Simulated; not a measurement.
Method: DFT PBE, scalar-relativistic, plane waves, PAW. Cutoff 420 eV, Γ-centred meshes of about 0.25 Å⁻¹ or finer for metals and 0.3 Å⁻¹ for insulators (2π included), Gaussian smearing. No spin polarisation.

Relaxed structures of Cd4S3, with energies over the first row. Coordination counts S atoms around Cd (those within 1.25 times the shortest such distance or 1.15 times the sum of covalent radii; a plus sign parts nearer from farther groups; a slash parts the counts of unlike sites).

```csv
#,form,sites,V (Å³/atom),coordination,ΔE (meV/atom)
1,P3m1,"Cd 1a, 1b, 1b, 1a; S 1b, 1a, 1a",26.4,Cd 1+1/3/4,0
2,R-3m,"Cd 6c, 6c; S 3a, 6c",21.6,Cd 3/6,11
3,R3m,"Cd 9b, 3a; S 9b",22.7,Cd 2+2/6,76
4,P-3m1,"Cd 2d, 2d; S 2c, 1b",21.8,Cd 3/6,105
```

A further structure, relaxed alike:

Space group P-43m (No. 215). a = 5.578 Å, b = 5.578 Å, c = 5.578 Å, α = 90.00°, β = 90.00°, γ = 90.00°
```json
{"atom": "Cd", "site": "4e", "symmetry": ".3m", "x": "0.7884", "y": "0.7884", "z": "0.2116"}
{"atom": "S", "site": "3c", "symmetry": "-42.m", "x": "0.5000", "y": "0.0000", "z": "0.5000"}
```

Task: Where does it fall in the ranking, and at what energy?

Result: It falls between rows 2 and 3, 46 meV/atom above row 1, with space group P-43m (No. 215) and 24.8 Å³/atom. Counting S atoms around Cd, this cell has Cd 3 and row 1 has Cd 1+1/3/4. Around Cd lie 3 S at 2.56 Å; S has 4 Cd at 2.56 Å.

The k mesh leaves some 4 meV/atom of noise in the energy of each metallic cell. With atoms moved at random, row 1 (by 51 meV/atom) and the further cell (by 37 meV/atom) fell into a lower structure. Row 2, row 3 and row 4 had no clear such test and can be saddle points.

Wall times, where recorded: PBE cell relaxation (5 runs, 7 atoms), 33 s to 5.4 min each on one thread; PBE phonon run, 36 min on 3 threads. They ran on Arm Neoverse V2. Launch command of the longest: `dft run input.yaml --threads 3 --pin off --max-ram 7680MiB --backend cpu --events-out ev --progress --plain --runs-dir out`. The times give a sense of scale, and aren't a controlled comparison. The hosts were shared, so the times are rough. The program was a development build.
